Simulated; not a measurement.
Formation energy of CrO3 (ReO3-type structure)

The computed numbers are results of PBE, scalar-relativistic (no spin polarisation) in a plane-wave PAW code at 420 eV, Γ-centred 10×10×10 mesh, 0.05 eV Gaussian smearing; PAW files: the program's generated set soft_2.

The start was a prototype's sites filled with these elements. The Crystallography Open Database lists the compound in space group Ama2, so this is a trial structure. The ideal cubic cell shuts out tilts of the octahedra, which such structures often take.

It takes space group Pm-3m (No. 221, cubic). Conventional cell: a = 3.607 Å, b = 3.607 Å, c = 3.607 Å, α = 90.00°, β = 90.00°, γ = 90.00°. Cr (site symmetry m-3m) has 6 O at 1.80 Å as nearest neighbours. O (site symmetry 4/mmm) has 2 Cr at 1.80 Å as nearest neighbours. (Neighbours are counted to 15 % beyond the shortest distance.)

The elements were computed in their standard states (gases as isolated molecules) with the same datasets, cutoff and functional. Total energies depend on the potentials used, so only differences within one code and one set of settings carry meaning.

Energy of the relaxed cell (4 atoms, smearing extrapolated to zero): -5077.671 eV. Elements, in eV/atom: Cr -3377.749, O -564.968.

What is the formation energy?

[-5077.671 − (1 × -3377.749 + 3 × -564.968)] / 4 = -1.25 eV/atom, or -121 kJ per mole of atoms.

The value is for 0 K, without zero-point energy and without any correction for the binding of gas molecules. Uncorrected semilocal values for oxides, chalcogenides and halides often miss by tenths of an eV an atom. A negative value shows stability against the elements alone, not against other compounds or structures.

Spin polarisation wasn't allowed in this run, so with an open shell this may not be the ground state.

Timing: the PBE single point behind this (4 atoms in its input) took 13 s of wall time on 2 threads of AMD EPYC 9R45 (Zen 5), with a peak memory of 0.43 GiB. Command: `dft run input.yaml --threads 2 --pin off --max-ram 2662MiB --backend cpu --events-out ev --progress --plain --runs-dir out`. The host was shared with other jobs. The program was a development build.
